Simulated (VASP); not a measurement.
Here is a VASP 6.6.1 calculation.

Contents of INCAR:

```
SYSTEM = In2H
PREC = Accurate
ENCUT = 520
EDIFF = 1E-6
ISMEAR = 0
SIGMA = 0.1
LREAL = .FALSE.
LASPH = .TRUE.
NELM = 100
ALGO = Fast
ISIF = 2
LWAVE = .FALSE.
LCHARG = .FALSE.
LDIPOL = .TRUE.
IDIPOL = 3
DIPOL = 0.5 0.5 0.289
GGA = PE
NBANDS = 20
```

File KPOINTS:

```
regular mesh
0
G
  12 12 1
  0 0 0
```

POSCAR

```
In2H
1.0
    4.9556762956      0.0000000032      0.0000000000
   -2.4778381506      4.2917415633      0.0000000000
    0.0000000000      0.0000000000     25.4870686000
In H
2 1
Direct
    0.3333333333      0.6666666667      0.2886683952
    0.6666666667      0.3333333333      0.2886683952
    0.0000000000      0.0000000000      0.2889155511
```

Potentials or basis: VASP PAW PBE potentials, release 64 (In_d, H).

Launch:

```sh
$ cat potpaw_PBE.64/In_d/POTCAR potpaw_PBE.64/H/POTCAR > POTCAR
$ mpirun -np 1 vasp_std > vasp.out
```

Problem. Estimate the band gap on the k mesh.

Solution. None (metal or under the smearing width).

Problem. What does it give for the largest force?

Solution. 0.004 eV/Å.

Forces in eV/Å, atoms in the order of the input:
```
In   0.000  0.000  0.002
In   0.000  0.000  0.002
H    0.000  0.000 -0.004
```

Timing: the PBE single point behind this (3 atoms in its input) took 3.4 min on one MPI rank of Intel Xeon 6975P-C (Granite Rapids). The host was shared, so the time is rough.
